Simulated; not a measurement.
Theory: DFT PBE, scalar-relativistic, plane waves, PAW. All cells share a 420 eV cutoff and Γ-centred k meshes spaced at most about 0.3 Å⁻¹ (about 0.25 or finer for metals, 2π included). Spin is collinear in cells that carry moments; the others ran without spin or lost their moments.

These are static total energies at zero pressure.

Question: Order these relaxed structures of Zr₄F by energy, lowest first, with the energy over the lowest of them.
1. (no moments) Space group I-43m (No. 217), cubic, a = 6.048 Å. Zr has 1 F at 2.26 Å, 1 F at 2.98 Å, 6 Zr at 3.08 Å and 3 Zr at 3.68 Å; F is surrounded by 4 Zr at 2.26 Å.
2. (no moments) Space group I4/mmm (No. 139), tetragonal, a = 6.172 Å, c = 5.915 Å. Zr has 1 F at 2.22 Å and 6 Zr at 2.96–3.14 Å; F is surrounded by 4 Zr at 2.22 Å.
3. (parallel moments up to 0.3 μB) Space group I4/mmm (No. 139), tetragonal, a = 3.817 Å, c = 16.057 Å. Around Zr on a site of symmetry -4m2 lie 4 Zr at 2.70 Å, 4 Zr at 3.11 Å and 4 Zr at 3.82 Å; Zr on a site of symmetry 4mm has 5 Zr at 3.11–3.12 Å, 4 F at 3.12 Å and 4 Zr at 3.82 Å; around F lie 8 Zr at 3.12 Å.
4. (no moments) Space group Im-3m (No. 229), cubic, a = 5.965 Å. Zr has 2 F at 2.58 Å and 6 Zr at 2.98 Å; F has 8 Zr at 2.58 Å.

Answer: 2 (0 meV/atom), 1 (94 meV/atom), 4 (116 meV/atom), 3 (208 meV/atom). Counting Zr atoms around F (those within 1.25 times the shortest such distance or 1.15 times the sum of covalent radii, 1.27 where that leaves under three; the shortest distance is added where it exceeds 1.18 times the sum of covalent radii): cell 2 has F 4; cell 1 has F 4; cell 4 has F 8; cell 3 has F 8 from 3.1 Å. All come from invented guesses. Even the lowest of the cells shown lies +0.08 eV/atom against the elements.

For metals, differences of a few meV/atom aren't resolved. A magnetic state wasn't ruled out in cells without spin, among them I4/mmm at 22.5 Å³/atom, I-43m, Im-3m. Another magnetic order may lie lower. Cells relaxed within their symmetry can be saddle points. Some structure types and database cells were kept out of the candidates from the start, so a known form may be missing.
